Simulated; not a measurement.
input.yaml

```yaml
crystal:
  lattice:
    - [0.0, 2.6209017038, 2.6209017038]
    - [2.6209017038, 0.0, 2.6209017038]
    - [2.6209017038, 2.6209017038, 0.0]
  atoms:
    - { symbol: V, position: [0.125, 0.125, 0.125] }
    - { symbol: V, position: [0.875, 0.875, 0.875] }
hamiltonian:
  xc: pbe
  pseudopotentials:
    kind: paw
    paw:
      V: "pseudopotentials/V.paw"
basis:
  ecutwfc: 420
  fft_grid_basis: typed
kpoints:
  mp_grid: { grid: [17, 17, 17], shift: [0, 0, 0] }
magnetization:
  spin_polarized: false
scf:
  occupations: { method: fermi_dirac, width: 0.1 }
output:
  stress: true
```

Output

```
Engine: dft, x86_64-unknown-linux-gnu
Pseudopotentials: kind: paw
Pseudopotential: V, paw, valence charge 13, recommended cutoff 420 eV (normal) 
Functional definition: PBE
  parameter kappa = 0.804
  parameter beta = 0.06672455060314922
  exchange = pbe_x(kappa = kappa, mu = beta*pi^2/3)
  correlation = pbe_c(beta = beta)
Crystal: 2 atoms, lattice volume = 36.007 Å³
Basis set: ecut = 420 eV, 725 PW (Γ)
Bands: 17, of which v1, the nominal top of the filled ones, is band 13 counted from 1 (12 counted from 0)
Symmetry: 48 space group operations
Space group: Fd-3m (ITA 227), of the structure as read, at distance tolerance 3.3e-5 Å
k-points: 165 of 4913
Non-local potential: V, projectors of the file, l = 0: 3, l = 1: 2, l = 2: 3, l = 3: 1
PAW form: soft (Blöchl's): semilocal exchange-correlation on the pseudo side does not see the compensation charge
PAW one-centre angular grid: V, 590 points (default); XC on 64 Gauss nodes
Initial density: superposition of atomic densities (neutral atoms: chi_scale 0, normalization atom), corrected by the library's trained network
Initial wavefunctions: pseudopotential atomic-orbital guess
Functional: x = pbe(κ = 0.804, μ = 0.2195149727645171), c = pbe(β = 0.06672455060314922)
SCF iter   1: F=—  HF=-5820.097829 eV  |F-HF|=—  |Δ(HF+E_count)|=         —  Δρ=1.02e-2  dr2=2.66e-2  ethr=1.77e-3  ⟨swp⟩=3.1  Hψ=11164  notcnv=0
SCF iter   2: F=—  HF=-5820.096832 eV  |F-HF|=—  |Δ(HF+E_count)|=   9.97e-4  Δρ=6.17e-3  dr2=1.10e-2  ethr=1.02e-4  ⟨swp⟩=1.0  Hψ=4125  notcnv=0
SCF iter   3: F=—  HF=-5820.096766 eV  |F-HF|=—  |Δ(HF+E_count)|=   6.57e-5  Δρ=1.03e-3  dr2=5.80e-4  ethr=4.24e-5  ⟨swp⟩=1.7  Hψ=3068  notcnv=0
SCF iter   4: F=—  HF=-5820.096725 eV  |F-HF|=—  |Δ(HF+E_count)|=   4.07e-5  Δρ=3.39e-4  dr2=3.02e-5  ethr=2.23e-6  ⟨swp⟩=2.0  Hψ=3363  notcnv=0
SCF iter   5: F=—  HF=-5820.096734 eV  |F-HF|=—  |Δ(HF+E_count)|=   8.64e-6  Δρ=1.03e-4  dr2=2.56e-6  ethr=1.16e-7  ⟨swp⟩=2.5  Hψ=4682  notcnv=0
SCF iter   6: F=—  HF=-5820.096735 eV  |F-HF|=—  |Δ(HF+E_count)|=   1.13e-6  Δρ=2.65e-5  dr2=1.74e-7  ethr=9.86e-9  ⟨swp⟩=2.2  Hψ=4095  notcnv=0
SCF iter   7: F=-5820.096735 eV  HF=-5820.096735 eV  |F-HF|=7.60e-10  |Δ(HF+E_count)|=   2.06e-8  Δρ=4.02e-6  dr2=4.42e-9  ethr=3.85e-10  ⟨swp⟩=3.1  Hψ=8057  notcnv=0
SCF 1 converged in 7 iterations: F = -5820.096735 eV  dr2 = 4.42e-9
SCF converged after 7 iterations
Free energy (F): -5820.096735 eV
Harris-Foulkes:  -5820.096735 eV  (|F-HF|=7.60e-10)
Internal energy: -5819.938021 eV  (E = F + TS)
E sigma→0 (E₀):  -5820.017378 eV
Entropy (-TS):   -0.158714 eV (-79.357 meV/atom)
Fermi energy:    11.650458 eV
--- Per-component energies (eV) ---
  E_band       = -411.031550
  E_kinetic    = 675.155951
  E_local      = -2577.492350  (includes V_loc(G=0)·N_el)
  E_nonlocal   = -77.920107
  E_hartree    = 1152.101691
  E_xc         = -257.463444
  E_vxc        = -326.201141  (∫ρ·V_xc dr)
  E_paw        = -2233.465559  (= ΣΔE_a)
  E_vpaw       = -408.775255  (= ΣTr[D̂ρ^β])
  E_aug_tail   = 0.000551  (compensation charges beyond the density's cutoff)
  E_ewald      = -2500.854755
  E_smearing   = -0.158714  (= −TS)
  E_closure    = -0.000000  (closes the sum)
  Σ components = -5820.096735   (vs F -5820.096735, Δ=0.00e0)
--- Stress (GPa, compression-positive) ---
        2.733568      -0.000000       0.000000
       -0.000000       2.733568      -0.000000
       -0.000000       0.000000       2.733568
  P = ⅓ Tr σ = 2.7336 GPa (27.336 kbar)
```

Run time: the PBE equation of state behind this (2 atoms in its input) took 8.6 s on one thread (processor not recorded). The program was a development build.
